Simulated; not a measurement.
The calculation used DFT PBE, scalar-relativistic, plane waves, PAW. Settings: cutoff 420 eV, Γ-centred meshes spaced at most about 0.3 Å⁻¹, and about 0.25 Å⁻¹ or finer for metals (2π included), Gaussian smearing. No spin polarisation.

Each guess is relaxed in cell and atoms at zero pressure, on a coarse mesh first where it starts far from rest and then on a converged one. The steps can't lower the symmetry of the start, but it can rise. Energies are static (0 K, no zero-point motion).

Two unrelaxed guesses for GaB3As4:

Guess 1.

```cif
data_structure
_symmetry_space_group_name_H-M 'P-4m2'
_symmetry_Int_Tables_number 115
_cell_length_a 3.6469
_cell_length_b 3.6469
_cell_length_c 10.3149
_cell_angle_alpha 90.000
_cell_angle_beta 90.000
_cell_angle_gamma 90.000
_cell_volume 137.18
loop_
_atom_site_label
_atom_site_type_symbol
_atom_site_symmetry_multiplicity
_atom_site_Wyckoff_symbol
_atom_site_fract_x
_atom_site_fract_y
_atom_site_fract_z
_atom_site_occupancy
Ga1 Ga 1 c 0.50000 0.50000 0.50000 1
B1 B 2 e 0.00000 0.00000 0.75000 1
B2 B 1 b 0.50000 0.50000 0.00000 1
As1 As 2 g 0.50000 0.00000 0.62500 1
As2 As 2 g 0.50000 0.00000 0.12500 1
```

Guess 2.

```cif
data_structure
_symmetry_space_group_name_H-M 'P3m1'
_symmetry_Int_Tables_number 156
_cell_length_a 3.6349
_cell_length_b 3.6349
_cell_length_c 11.9891
_cell_angle_alpha 90.000
_cell_angle_beta 90.000
_cell_angle_gamma 120.000
_cell_volume 137.18
loop_
_atom_site_label
_atom_site_type_symbol
_atom_site_symmetry_multiplicity
_atom_site_Wyckoff_symbol
_atom_site_fract_x
_atom_site_fract_y
_atom_site_fract_z
_atom_site_occupancy
Ga1 Ga 1 a 0.00000 0.00000 0.24999 1
B1 B 1 c 0.66667 0.33333 0.49999 1
B2 B 1 c 0.66667 0.33333 0.99999 1
B3 B 1 a 0.00000 0.00000 0.74999 1
As1 As 1 c 0.66667 0.33333 0.18701 1
As2 As 1 c 0.66667 0.33333 0.68701 1
As3 As 1 a 0.00000 0.00000 0.43701 1
As4 As 1 a 0.00000 0.00000 0.93701 1
```

**Question.** Which guess leads to the lower structure, and by how much?

**Answer.** Guess 1 ends lower, by 46 meV/atom. Guess 1: P-4m2 at 17.1 Å³/atom → P-4m2 at 16.0 Å³/atom; Guess 2: P3m1 at 17.1 Å³/atom → P3m1 at 16.0 Å³/atom. Counting As atoms around B and Ga (those within 1.25 times the shortest such distance or 1.15 times the sum of covalent radii), the end of guess 1 and the end of guess 2 both have Ga 4, B 4. End of guess 1. Conventional cell: a = 3.534 Å, c = 10.273 Å. Ga has 4 As at 2.39 Å; B on a site of symmetry 2mm is surrounded by 4 As at 2.12–2.13 Å; As on its first site has 2 B at 2.12 Å and 2 Ga at 2.39 Å; 2 more sites not described. End of guess 2. Conventional cell: a = 3.528 Å, c = 11.903 Å. Ga is surrounded by 4 As at 2.33–2.45 Å; B on its first site is surrounded by 4 As at 2.11–2.14 Å; As on its first site is surrounded by 1 B at 2.08 Å and 3 Ga at 2.33 Å; 5 more sites not described.

Cells without such a test can be saddle points. Shaken at random and relaxed again, the end of guess 1 came back. Neither end is the lowest form computed: that has Ga and B ordered on zinc blende sites, space group I-42m (No. 121) and lies 3 meV/atom below the better end. Some candidate types were left out of the draw beforehand, so a known form may be missing.
